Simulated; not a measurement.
Computed with DFT PBE, scalar-relativistic, plane waves, PAW, and for the lanthanide a 4f-in-core norm-conserving potential. All cells share a 690 eV cutoff and Γ-centred k meshes spaced at most about 0.3 Å⁻¹ (2π included). No spin polarisation.

Formation energies are uncorrected and refer to the elements' standard structures at the same level (F₂ as a molecule).

These are static total energies at zero pressure. The comparison covers the computed candidates alone. Kohn–Sham gaps at this level usually fall short of measured ones.

A search for CsTbF4 gave 4 distinct relaxed structures. Coordination counts F atoms around Cs and Tb (those within 1.25 times the shortest such distance or 1.15 times the sum of covalent radii, 1.27 where that leaves under three; the shortest distance is added where it exceeds 1.18 times the sum of covalent radii). Cells relaxed within their symmetry can be saddle points.

Task: Which structure of CsTbF4 came out lowest?

Result: The one with Cs and Tb ordered on rutile sites, space group Cmmm (No. 65), reached from: HfZrO4 type (Cmmm). It has a = 8.793 Å, b = 9.007 Å, c = 3.682 Å, 24.3 Å³/atom, a gap of 5.84 eV on the mesh. Cs has 4 F at 2.92 Å, 2 F at 3.16 Å, 2 Cs at 3.68 Å, 4 F at 4.60 Å, 8 Tb at 4.77–4.87 Å and 4 F at 4.85 Å; Tb is surrounded by 2 F at 2.13 Å, 4 F at 2.28 Å, 2 Tb at 3.68 Å, 4 F at 4.26 Å and 8 Cs at 4.77–4.87 Å; around F on a site of symmetry m2m lie 2 Tb at 2.28 Å, 1 F at 2.69 Å, 4 F at 3.12 Å and 1 Cs at 3.16 Å; around F on a site of symmetry 2mm lie 1 Tb at 2.13 Å and 2 Cs at 2.92 Å. Its energy over the elements is −3.594 eV/atom. A negative formation energy is needed for stability but isn't enough: competing phases decide. An observed structure of this formula, if there is one, may be missing.

```
Cs Tb F
1.0
     4.39638   -4.50370    0.00000
     4.39638    4.50370    0.00000
     0.00000    0.00000    3.68220
Cs Tb F
1 1 4
Cartesian
  4.3964 0.0000 0.0000
  0.0000 0.0000 1.8411
  4.3964 -3.1598 0.0000
  2.1349 0.0000 1.8411
  6.6579 0.0000 1.8411
  4.3964 3.1598 0.0000
```

Task: How much higher is the F-43m structure with 42.5 Å³/atom and coordination Cs 12 from 4.2 Å, Tb 4 (reached from: random cell)?

Result: 0.39 eV/atom. Its gap on the mesh is 5.12 eV.

Task: How much higher is the F-43m structure with 14.4 Å³/atom and coordination Cs 12, Tb 12 (reached from: LaPrAl4 type (F-43m))?

Result: 1.63 eV/atom. Its gap on the mesh is 1.88 eV.

Some candidate types were left out of the draw beforehand, so a known form may be missing.

The lanthanide is trivalent by construction, without f bands, f moments or other valences. The reference runs of the other elements, and any phases without the lanthanide, used 420 eV, which shifts energies against them by under 10 meV/atom. The lanthanide's reference is the lowest of its hcp, dhcp and fcc cells.
